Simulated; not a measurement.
**WO2 at a changed volume: Field gradients at the nuclei**

The cell is a refined structure from the COD, relaxed with PBE at fixed cell and then changed (volume scaled by 0.94, ions relaxed).

```yaml
crystal:
  lattice:
    - [5.46305, 0.00000, 0.00000]
    - [0.00000, 4.79860, 0.00000]
    - [-2.83105, 0.00000, 4.77221]
  atoms:
    - { symbol: W, position: [0.23151, 0.99203, 0.01490] }
    - { symbol: W, position: [0.76849, 0.49203, 0.48510] }
    - { symbol: W, position: [0.76849, 0.00797, 0.98510] }
    - { symbol: W, position: [0.23151, 0.50797, 0.51490] }
    - { symbol: O, position: [0.12686, 0.19728, 0.25954] }
    - { symbol: O, position: [0.87314, 0.69728, 0.24046] }
    - { symbol: O, position: [0.87314, 0.80272, 0.74046] }
    - { symbol: O, position: [0.12686, 0.30272, 0.75954] }
    - { symbol: O, position: [0.38008, 0.67845, 0.27654] }
    - { symbol: O, position: [0.61992, 0.17845, 0.22346] }
    - { symbol: O, position: [0.61992, 0.32155, 0.72346] }
    - { symbol: O, position: [0.38008, 0.82155, 0.77654] }
```

Atoms are numbered from 1 in the order listed; like atoms form one site, named after its first atom.

The numbers come from a DFT calculation (PBE, plane waves and PAW, scalar-relativistic, collinear spin, 420 eV cutoff, Γ-centred 8×8×8 k-points, Fermi–Dirac smearing 0.05 eV). Start moments as typed (μB): 2 on each W, none on the rest.

Conventions: |V_zz| ≥ |V_yy| ≥ |V_xx|, η = (V_xx − V_yy)/V_zz, C_Q = eQV_zz/h. Directions are in the Cartesian axes of the cell vectors above, for the atom listed; none is given where the gradient is under 0.02 or η is above 0.95.

Problem. Give the quadrupolar parameters of the distinct sites.

Solution. 

```csv
site,first atom,first shell,V_zz (10²¹ V/m²),η,"direction of V_zz (x, y, z)"
W,1,6 O at 1.93–2.04 Å,8.79,0.40,-0.11 0.79 0.60
O5,5,3 W at 1.93–1.98 Å; also 1 W at 3.15 Å,2.92,0.53,-0.04 0.66 0.75
O9,9,3 W at 1.96–2.04 Å; also 1 W at 3.28 Å,-2.21,0.75,0.06 0.74 0.67
```

At O9 V_zz stands upright on the plane through its three neighbours (within 4°).

The run finds no gap above 0.1 eV (a metal, or nearly one), so the gradients can move by 10 % or more with the k-mesh. Without spin–orbit coupling the gradients at and beside W can be off by some per cent, at some sites by more. At this changed cell the PBE pressure is 25 GPa. The start moments die out, and the run ends without spin.

The run behind this (12 atoms in its input) took 5.9 min on 4 threads of Intel Xeon Platinum 8259CL (Skylake/Cascade Lake), with a peak memory of 2.6 GiB. Launch command: `dft run input.yaml --threads 4 --pin off --max-ram 8192MiB --backend cpu --events-out ev --progress --plain --runs-dir out`. The host was shared with other jobs. The program was a development build.
